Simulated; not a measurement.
## ZrCu: convergence with k mesh

Crystal: ZrCu.

```xyz
2
Lattice="0.0000 2.5109 2.6992 2.4731 0.0000 2.6992 2.4731 2.5109 0.0000" Properties=species:S:1:pos:R:3 pbc="T T T"
Zr    2.4236    2.5082    2.7029
Cu    0.0380    0.0059    0.0232
```

The cell was built by a generator and needn't be a form met in nature.

The cell isn't the ideal one: atoms moved at random, drawn with an rms of 0.05 Å.

- Program: an electronic-structure code
- Task: convergence study
- Functional: r2SCAN
- Potentials or basis: built-in PAW
- Cutoff: 500 eV (not typed: the program's choice for these potentials)
- k mesh: 3 × 3 × 3
- Occupations: gaussian, width 0.05 eV
- Spin: no spin polarisation

These are the settings of the first run; the series varies k mesh, with any setting tied to it.

Hardware: 2 threads of Intel(R) Xeon(R) 6975P-C (Granite Rapids), on a shared host.

The values tried are 3 × 3 × 3, 4 × 4 × 4, 5 × 5 × 5, 7 × 7 × 7, 8 × 8 × 8, 10 × 10 × 10, 12 × 12 × 12, 15 × 15 × 15, loosest first. From which on does the energy stay within 1 meV/atom of the tightest run that finished?

From 7 × 7 × 7 on.

| k mesh | energy less the tightest run, at zero smearing (meV/atom) | pressure (GPa) | largest force (eV/Å) | SCF cycles | CPU time (s) | peak memory (GiB) |
| --- | --- | --- | --- | --- | --- | --- |
| 3 × 3 × 3 | -27.46 | 21.01 | 0.788 | 9 | 3.3 | 0.44 |
| 4 × 4 × 4 | 39.01 | 20.22 | 0.614 | 9 | 4.7 | 0.46 |
| 5 × 5 × 5 | 8.95 | 19.80 | 0.750 | 9 | 6.5 | 0.51 |
| 7 × 7 × 7 | 0.13 | 19.78 | 0.862 | 9 | 14 | 0.58 |
| 8 × 8 × 8 | -0.65 | 19.83 | 0.809 | 9 | 19 | 0.65 |
| 10 × 10 × 10 | 0.73 | 19.78 | 0.804 | 9 | 39 | 0.8 |
| 12 × 12 × 12 | -0.08 | 19.78 | 0.823 | 9 | 64 | 1.1 |
| 15 × 15 × 15 | 0.00 | 19.79 | 0.813 | 9 | 120 | 1.7 |

Against the tightest run, the pressure stays within 0.1 GPa from 5 × 5 × 5 on. Not settled before the last step: the largest force (to 0.005 eV/Å). Meshes of other sizes hit other points, so gaps and Fermi surfaces needn't settle smoothly. The tightest run that finished is the yardstick and may itself not be fully converged.

Caveat, for the tightest run too: the PAW data sets come from PBE, with cores solved anew for the run's functional, which leaves a small shift of forces and pressure.
